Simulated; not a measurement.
All numbers below come from DFT PBE, scalar-relativistic, plane waves, PAW. All cells share a 420 eV cutoff and Γ-centred k meshes spaced about 0.3 Å⁻¹ or finer (0.25 for metals, 2π included). No spin polarisation.

A search over trial structures of Cd3In3O2 gave this relaxed cell.

```cif
data_structure
_symmetry_space_group_name_H-M 'P-3m1'
_symmetry_Int_Tables_number 164
_cell_length_a 3.3423
_cell_length_b 3.3423
_cell_length_c 17.1418
_cell_angle_alpha 90.000
_cell_angle_beta 90.000
_cell_angle_gamma 120.000
_cell_volume 165.84
loop_
_atom_site_label
_atom_site_type_symbol
_atom_site_symmetry_multiplicity
_atom_site_Wyckoff_symbol
_atom_site_fract_x
_atom_site_fract_y
_atom_site_fract_z
_atom_site_occupancy
Cd1 Cd 2 d 0.33333 0.66667 0.19399 1
Cd2 Cd 1 b 0.00000 0.00000 0.50000 1
In1 In 1 a 0.00000 0.00000 0.00000 1
In2 In 2 d 0.33333 0.66667 0.65622 1
O1 O 2 d 0.33333 0.66667 0.06408 1
```

Q: Does it survive phonon and random-displacement tests?

A: As far as tested, yes. The phonons on a 3×3×1 q mesh of the computed 8-atom cell show no imaginary mode. (Phonon run: 12×12×2 k mesh, Gaussian smearing of 0.10 eV.) After random moves of the atoms it relaxes back. The optical modes at Γ run from 18 to 526 cm⁻¹. Cd on a site of symmetry 3m is surrounded by 1 O at 2.23 Å, 3 In at 3.21 Å and 6 Cd at 3.34 Å; Cd on a site of symmetry -3m has 6 In at 3.30 Å and 6 Cd at 3.34 Å; In on a site of symmetry -3m has 6 O at 2.22 Å, 6 In at 3.34 Å and 6 Cd at 3.84 Å; O is surrounded by 3 In at 2.22 Å and 1 Cd at 2.23 Å; 1 more site not described.

An odd number of electrons in the primitive cell allows no gap without spin; a larger cell or a magnetic state could open one. Phonons of metals hang on the k mesh and the smearing.

Wall times, where recorded: PBE cell relaxation (8 atoms), 46 s on one thread; PBE phonon run, 18 min on 3 threads. They ran on Intel Xeon 6975P-C (Granite Rapids). Launch command of the longer: `dft run input.yaml --threads 3 --pin off --max-ram 7680MiB --backend cpu --events-out ev --progress --plain --runs-dir out`. The times give a sense of scale, and aren't a controlled comparison. The hosts were shared, and the program was a development build.
